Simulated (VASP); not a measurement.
Wanted: the native input for a VASP 6.6.1 run.

* Task: single point
* Functional: PBEsol
* Potentials or basis: VASP PAW PBE potentials, release 64 (Ca_sv, S)
* Cutoff: 520 eV
* k mesh: 4 × 4 × 4
* Occupations: gaussian, width 0.1 eV
* Spin: no spin polarisation
* Dipole correction: no
* Further INCAR settings: ALGO = Normal; EDIFF = 1e-06; NBANDS = 24

The structure of CaS lies in POSCAR:

```
CaS
1.0
   -3.9832499521      0.0000000000      0.0000000000
    0.0000000000     -3.9832499521      0.0000000000
    0.0000000000      0.0000000000      5.6331661045
Ca S
2 2
Direct
    0.0000000000      0.0000000000      0.0000000000
    0.5000000000      0.5000000000      0.5000000000
    0.5000000000      0.5000000000      0.0000000000
    0.0000000000      0.0000000000      0.5000000000
```

The cell comes from a database or a generator and needn't be the stable form of this composition.

One way to write it, as run:

INCAR

```
SYSTEM = CaS
PREC     = Accurate       ! precision mode
ENCUT    = 520            ! plane-wave cutoff, eV
EDIFF    = 1E-6           ! SCF threshold, eV
ISMEAR   = 0              ! smearing method
SIGMA    = 0.1            ! smearing width, eV
LREAL    = .False.        ! projectors in reciprocal space
LASPH    = .True.         ! aspherical terms in the spheres
NELM     = 100            ! most SCF steps
ALGO     = Normal         ! electronic algorithm
ISIF     = 2              ! what is computed and relaxed
LWAVE    = .False.        ! write WAVECAR
LCHARG   = .False.        ! write CHGCAR
GGA      = PS             ! functional
NBANDS   = 24             ! bands
```

KPOINTS

```
Automatic mesh
0
Gamma
  4 4 4
  0 0 0
```

Potentials or basis: VASP PAW PBE potentials, release 64 (Ca_sv, S).

Run with:

```console
$ cat potpaw_PBE.64/Ca_sv/POTCAR potpaw_PBE.64/S/POTCAR > POTCAR
$ mpirun -np 1 vasp_std > vasp.out
```

It gave:

```
Pressure               : 0.2 GPa
Band gap on the k mesh : 2.15 eV
```

Caveat: the PAW data sets were made with another functional, which shifts forces and pressure a little; the run breaks the cell's symmetry a little.

Wall time 15 s on 1 thread of Intel(R) Xeon(R) 6975P-C (Granite Rapids), on a shared host, peak memory 0.19 GiB.
